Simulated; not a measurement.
Level of theory: DFT PBE, scalar-relativistic, plane waves, PAW. All cells share a 420 eV cutoff and Γ-centred k meshes spaced about 0.3 Å⁻¹ or finer (0.25 for metals, 2π included). No spin polarisation.

Temperature and zero-point effects are left out.

Two forms of B₆C were relaxed alike.

1.

Space group R3m:H (No. 160). a = 5.300 Å, b = 5.300 Å, c = 8.177 Å, α = 90.00°, β = 90.00°, γ = 120.00°
```tsv
atom	site	symmetry	x	y	z
B	9b	.m	0.0176	0.5088	0.2478
B	9b	.m	0.2184	0.4367	0.3843
C	3a	3m	0.3333	0.6667	0.5523
```

2.

Space group P4/mmm (No. 123). a = 2.901 Å, b = 2.901 Å, c = 5.761 Å, α = 90.00°, β = 90.00°, γ = 90.00°
```tsv
atom	site	symmetry	x	y	z
B	4i	2mm.	0.0000	0.5000	0.3035
B	2g	4mm	0.0000	0.0000	0.1479
C	1d	4/mmm	0.5000	0.5000	0.5000
```

Question: Which is lower in energy, and by how much?

Answer: Cell 2 is lower, by 25 meV/atom. Cell 1 has space group R3m (No. 160), 9.5 Å³/atom and no gap on its mesh; cell 2 has space group P4/mmm (No. 123), 6.9 Å³/atom and no gap. Counting B atoms around C (those within 1.25 times the shortest such distance or 1.15 times the sum of covalent radii, 1.27 where that leaves under three), cell 1 has C 6 and cell 2 has C 8. Cell 1 holds B–B bonds in all directions (shortest 1.70 Å); cell 2 holds B–B nets (shortest 1.70 Å). The denser one is the lower, and pressure would at first widen the difference. Even the lower one lies +0.56 eV/atom against the reference forms of the elements (uncorrected), so neither is stable at this level. In cell 1, B on its first site is surrounded by 1 C at 1.63 Å and 3 B at 1.70–1.71 Å; B on its second site has 3 B at 1.70–1.71 Å, 1 C at 1.73 Å and 2 B at 1.83 Å; C has 3 B at 1.63 Å and 3 B at 1.73 Å. In cell 2, around B on a site of symmetry 2mm lie 2 B at 1.71 Å and 2 C at 1.84 Å; around B on a site of symmetry 4mm lie 5 B at 1.70–1.71 Å; C is surrounded by 8 B at 1.84 Å. Both come from trial cells of a structure search, whose lowest cell (P1, 7.1 Å³/atom) lies 189 meV/atom below the lower of the two. The part of the Crystallography Open Database at hand lists B6C in space group No. 63, which no cell shown has.

For metals, differences of a few meV/atom aren't resolved. Trial moments fell under 0.15 μB along the way in R3m and P4/mmm; another start might hold them. With atoms moved at random, cell 2 (by 189 meV/atom) fell into a lower structure and cell 1 came back. Some candidate types were left out of the draw beforehand, so a known form may be missing.

Wall times, where recorded: PBE single point (4 runs, 7 atoms), 12 to 33 s each on one thread; PBE cell relaxation (3 runs, 7 atoms), 58 s to 7.4 min each on one thread; PBE phonon run, 11 min on 3 threads. They ran on Arm Neoverse N1. Launch command of the longest: `dft run input.yaml --threads 3 --pin off --max-ram 7680MiB --backend cpu --events-out ev --progress --plain --runs-dir out`. The times give a sense of scale, and aren't a controlled comparison. The hosts were shared with other jobs. The program was a development build.
